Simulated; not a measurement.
**Polymorphs of ZrGe₅**

Theory: DFT PBE, scalar-relativistic, plane waves, PAW. All cells share a 420 eV cutoff and Γ-centred k meshes spaced at most about 0.3 Å⁻¹ (about 0.25 or finer for metals, 2π included). No spin polarisation.

The zero of energy is the elements' standard structures at the same level; no fitted shifts are applied.

All energies are static (0 K, no zero-point motion). Only the structures computed here compete, so a lower one can exist. The k mesh leaves some 4 meV/atom of noise in the energy of each metallic cell.

Invented guesses were relaxed alike, and ends that match in structure were merged. ΔE counts from the first row. Coordination counts Ge atoms around Zr (those within 1.25 times the shortest such distance or 1.15 times the sum of covalent radii, 1.27 where that leaves under three; a plus sign parts nearer from farther groups). The ends were matched against large subsets of the Crystallography Open Database and the Materials Project, so a missing match doesn't prove that a structure is unreported.

```
#         reached from     type and space group  atoms  Å³/atom  coordination  ΔE (meV/atom)  gap on mesh (eV)  in databases
1   Mg5Ga type (P-62m)          P-62m (No. 189)      6     18.8         Zr 12              0              0.00      no match
2   MgCd5 type (P-6m2)          P-6m2 (No. 187)      6     19.7          Zr 6            140              0.00      no match
3   ErCu5 type (F-43m)          F-43m (No. 216)      6     19.0         Zr 16            143              0.00      no match
4  YbNi5 type (P6/mmm)  CaCu5, P6/mmm (No. 191)      6     20.4       Zr 6+12            319              0.00      no match
5          random cell         P4/mmm (No. 123)      6     25.3          Zr 8            468              0.00      no match
6          random cell         P4/mmm (No. 123)      6     30.9        Zr 2+8            642              0.00      no match
```

The lowest: Space group P-62m (No. 189), hexagonal, a = 5.151 Å, c = 4.917 Å. Zr has 12 Ge at 2.94–2.97 Å; Ge on a site of symmetry m2m is surrounded by 2 Ge at 2.79 Å, 2 Zr at 2.94 Å and 8 Ge at 3.03–3.07 Å; Ge on a site of symmetry -6 has 9 Ge at 2.97–3.03 Å and 3 Zr at 2.97 Å. Its energy over the elements is −0.01 eV/atom. The formation energy is too near zero to say whether this cell lies below the elements. An observed structure of this formula, if there is one, may be missing.

```cif
data_structure
_symmetry_space_group_name_H-M 'P 1'
_symmetry_Int_Tables_number 1
_cell_length_a 5.1514
_cell_length_b 5.1514
_cell_length_c 4.9172
_cell_angle_alpha 90.000
_cell_angle_beta 90.000
_cell_angle_gamma 120.000
_cell_volume 113.01
loop_
_atom_site_label
_atom_site_type_symbol
_atom_site_fract_x
_atom_site_fract_y
_atom_site_fract_z
_atom_site_occupancy
Zr1 Zr 0.00000 0.00000 0.00000 1
Ge1 Ge 0.68765 0.00000 0.50000 1
Ge2 Ge 0.00000 0.68765 0.50000 1
Ge3 Ge 0.31235 0.31235 0.50000 1
Ge4 Ge 0.33333 0.66667 0.00000 1
Ge5 Ge 0.66667 0.33333 0.00000 1
```

The second: Space group P-6m2 (No. 187), hexagonal, a = 3.145 Å, c = 13.775 Å. Around Zr lie 6 Ge at 2.90 Å and 6 Zr at 3.14 Å; around Ge on a site of symmetry 3m lie 3 Ge at 2.90 Å, 3 Zr at 2.90 Å and 6 Ge at 3.14 Å; Ge on a second site of symmetry 3m is surrounded by 12 Ge at 2.90–3.14 Å; Ge on a site of symmetry -6m2 is surrounded by 12 Ge at 2.98–3.14 Å. Counting Ge atoms around Zr, the first has Zr 12 and the second has Zr 6. Cells relaxed within their symmetry can be saddle points.

```cif
data_structure
_symmetry_space_group_name_H-M 'P 1'
_symmetry_Int_Tables_number 1
_cell_length_a 3.1450
_cell_length_b 3.1450
_cell_length_c 13.7746
_cell_angle_alpha 90.000
_cell_angle_beta 90.000
_cell_angle_gamma 120.000
_cell_volume 117.99
loop_
_atom_site_label
_atom_site_type_symbol
_atom_site_fract_x
_atom_site_fract_y
_atom_site_fract_z
_atom_site_occupancy
Zr1 Zr 0.00000 0.00000 0.00000 1
Ge1 Ge 0.66667 0.33333 0.83545 1
Ge2 Ge 0.00000 0.00000 0.67120 1
Ge3 Ge 0.66667 0.33333 0.50000 1
Ge4 Ge 0.00000 0.00000 0.32880 1
Ge5 Ge 0.66667 0.33333 0.16455 1
```

Some types were kept out of the candidates beforehand, so the set may lack a known form.
